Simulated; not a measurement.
Computed with DFT PBE, scalar-relativistic, plane waves, PAW. All cells share a 420 eV cutoff and Γ-centred k meshes spaced about 0.3 Å⁻¹ or finer (0.25 for metals, 2π included). No spin polarisation.

These are static total energies at zero pressure.

Compare these two cells of YTl4P, each relaxed at this level.

A.

```yaml
crystal:
  lattice:
    - [5.78344, 0.00000, 0.00000]
    - [-2.89172, 5.00860, 0.00000]
    - [0.00000, 0.00000, 5.95482]
  atoms:
    - { symbol: Y, position: [0.00000, 0.00000, 0.50000] }
    - { symbol: Tl, position: [0.33333, 0.66667, 0.50000] }
    - { symbol: Tl, position: [0.66667, 0.33333, 0.50000] }
    - { symbol: Tl, position: [0.33333, 0.66667, 0.00000] }
    - { symbol: Tl, position: [0.66667, 0.33333, 0.00000] }
    - { symbol: P, position: [0.00000, 0.00000, 0.00000] }
```

B.

```yaml
crystal:
  lattice:
    - [3.08134, 1.77901, 5.02979]
    - [-3.08134, 1.77901, 5.02979]
    - [0.00000, -3.55802, 5.02979]
  atoms:
    - { symbol: Y, position: [0.99246, 0.99246, 0.99246] }
    - { symbol: Tl, position: [0.62404, 0.12658, 0.62404] }
    - { symbol: Tl, position: [0.12658, 0.62404, 0.62404] }
    - { symbol: Tl, position: [0.62404, 0.62404, 0.12658] }
    - { symbol: Tl, position: [0.24886, 0.24886, 0.24886] }
    - { symbol: P, position: [0.63403, 0.63403, 0.63403] }
```

Question: Which form is favoured at zero pressure, and by what margin per atom?

Answer: A is lower, by 108 meV/atom. A has space group P6/mmm (No. 191), 28.7 Å³/atom and no gap on its mesh; B has space group R3m (No. 160), 27.6 Å³/atom and no gap. Counting Tl or Y atoms around P (for each partner element, those within 1.25 times its shortest distance or 1.15 times the sum of covalent radii, where it is the nearest in units of that sum or under 1.3; a plus sign parts groups by distance over the sum of covalent radii; the shortest distance is added where it exceeds 1.18 times the sum of covalent radii), A has P 2 and B has P 9+3 from 3.0 Å. The lower one is the more open, so pressure narrows the difference. In A, Y is surrounded by 2 P at 2.98 Å and 6 Tl at 3.34 Å; around Tl on its first site lie 2 Tl at 2.98 Å, 3 Tl at 3.34 Å and 3 Y at 3.34 Å; P has 2 Y at 2.98 Å and 6 Tl at 3.34 Å; 1 more site not described. In B, Y has 13 Tl at 3.52–3.87 Å and 3 P at 3.58 Å; around Tl on a site of symmetry m lie 1 P at 2.97 Å, 4 Tl at 3.07–3.10 Å, 1 P at 3.19 Å, 3 Y at 3.52–3.67 Å and 3 Tl at 3.60–3.62 Å; P has 3 Tl at 2.97 Å, 3 Tl at 3.19 Å, 3 Y at 3.58 Å and 3 Tl at 3.64 Å; 1 more site not described. Both come from trial cells of a structure search, whose lowest cell (P1, 28.6 Å³/atom) lies 180 meV/atom below the lower of the two.

These runs have no spin–orbit coupling, which can matter for Tl. A has imaginary phonons (to 28i cm⁻¹ on its k mesh, which matters in a metal), so it may be a saddle point. Other cells relaxed within their symmetry can be saddle points. Some structure types and database cells were kept out of the candidates from the start, so a known form may be missing.

Wall time of the runs, where recorded: PBE phonon run, 2.3 min on 3 threads; PBE cell relaxation (3 runs, 6 atoms), 78 s to 4.6 min each on 1 to 4 threads. They ran on Intel Xeon at 2.7 GHz. Launch command of the longest: `dft run input.yaml --threads 4 --pin off --max-ram 10240MiB --backend cpu --events-out ev --progress --plain --runs-dir out`. The times give a sense of scale, and aren't a controlled comparison. The hosts were shared, and the program was a development build.
